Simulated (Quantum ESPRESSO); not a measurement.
**Si3S in Quantum ESPRESSO: the effect of target pressure**

Crystal: Si3S.

```
CELL_PARAMETERS angstrom
3.78170 0.00000 0.00000
-1.89085 3.27505 0.00000
0.00000 0.00000 6.19457
ATOMIC_POSITIONS crystal
Si 0.31868 0.00000 0.63732
Si 0.00000 0.31868 0.63732
Si 0.68132 0.68132 0.63732
S 0.00000 0.00000 0.87832
```

The cell was built by a generator and needn't be a form met in nature.

Alike in all runs:

* Program: Quantum ESPRESSO 7.5
* Task: phonons
* Functional: PBEsol
* Potentials or basis: GBRV 1.5 PBEsol
* Cutoff: 612 eV
* Density cutoff: 4898 eV
* k mesh: 4 × 4 × 2, shifted
* Occupations: fermi-dirac, width 0.05 eV
* Spin: no spin polarisation

Each run relaxes the cell or the atoms first.

```tsv
target pressure	relaxed volume (Å³/atom)	highest phonon frequency (cm⁻¹)
0 GPa	19.69	443
2 GPa	18.69	453
5 GPa	?	?
```

Task: What does the run with target pressure 5 GPa give?

Result: Relaxed volume 17.69 Å³/atom; highest phonon frequency 470 cm⁻¹.

Caveats: all runs use coarse meshes; the mesh is thin for the phonons of a metal; some modes are imaginary; the layers were relaxed without a dispersion term, so their spacing and the soft interlayer modes are unreliable; this functional lacks dispersion, which binds the layers, so the pressure and a relaxed spacing across them are unreliable; the cell is more than 3 GPa from zero pressure, which shifts response properties (some runs).

Runs at the PBE level aren't shown here.

Time and hardware: 3 timed runs behind this (PBEsol phonon) took 18 to 29 min of wall time each, on one thread of Intel Xeon at 2.5 GHz (Skylake/Cascade Lake). The hosts were shared with other jobs.
